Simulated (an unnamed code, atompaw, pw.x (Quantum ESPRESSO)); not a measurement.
## Nd: does the PAW (atompaw) potential hold in the solid?

* Element: neodymium
* Generator: atompaw 4.2.0.5
* Type: PAW
* Functional: LDA (PW92)
* Relativity: scalar-relativistic
* Frozen core: [Kr] 4d10
* Valence charge: 14
* Reference configuration: 4f4 5s2 5p6 5d0 6s1.75 6p0.25
* Partial waves: 5s (bound); 6s (bound); 5p (bound); 6p (bound); 5d (bound, empty); 5d channel at 2.3 Ry; 4f (bound); 4f channel at 0.6 Ry
* Local potential: bessel scheme, radius 2.60 bohr
* Core correction: smooth core density matched at 2.80 bohr
* Augmentation charge: besselshape compensation charge, radius 3.00 bohr; PAW radius 3.00 bohr; waves and projectors: bloechl

Atomic tests: cutoffs needed: 25 Ry and 35 Ry (the cutoffs (Ry, on a coarse ladder) from which the occupation-weighted sum of valence levels, in a spherical-Bessel basis at the reference potential, stays within 10 and 1 mRy of its value at 400 Ry); ghost test: no extra level below or beside the all-electron valence levels (s, p, d, f tested) (spherical-Bessel basis up to 400 Ry, 20 bohr box); lowest eigenvalue of the overlap operator: 0.42 (s channel).

Crystal test: diamond Nd in pw.x 7.5, no spin, 8³ k-points, Fermi–Dirac smearing 0.01 Ry, cutoffs 45/450 Ry. The reference is all-electron LAPW (unnamed code) with the same functional, mesh and smearing; V0 and B0 come from Birch–Murnaghan fits to the pressures at five volumes. Errors are pseudo minus all-electron; Δ is the rms difference of the E(V) curves that follow from these fits, minima aligned, over ±6 % about the mean V0. Mesh and smearing are coarse, so the numbers serve the comparison and aren't converged zero-temperature values; the lattice is a test structure that the element need not adopt. Spin polarisation and strong correlation are left out, which matters for this element.

All-electron: a0 = 5.626 Å (V0 = 22.25 Å³/atom), B0 = 134.4 GPa.

Task: How far does the potential miss the all-electron equation of state?

Result: mean pressure error (GPa): +10.77. The pressure does not cross zero within the volumes sampled, so no fit is given. The largest radius (3.00 bohr) exceeds half the bond length (2.30 bohr), so the spheres overlap, which is one possible source of error among others. This is a poor potential for the solid.

| V (Å³/atom) | P all-electron (GPa) | P pseudo (GPa) |
| --- | --- | --- |
| 21.145 | 7.84 | 21.83 |
| 21.702 | 3.61 | 15.70 |
| 22.258 | -0.02 | 10.46 |
| 22.814 | -3.14 | 6.05 |
| 23.371 | -5.80 | 2.27 |

Task: At the middle volume, how do free energy and pressure move when the wave cutoff is lowered (ecutrho held at 450 Ry)?

Result:

```csv
cutoff (Ry),shift of F (meV/atom),shift of P (GPa)
20,+303.7,-2.77
27,+65.1,-0.67
36,+7.6,-0.09
```

The run at the middle volume (29 k-points, 19 iterations) took about 53 s on one core of a shared host (Intel(R) Xeon(R) 6975P-C, 192 threads, 378 GiB, load 51).
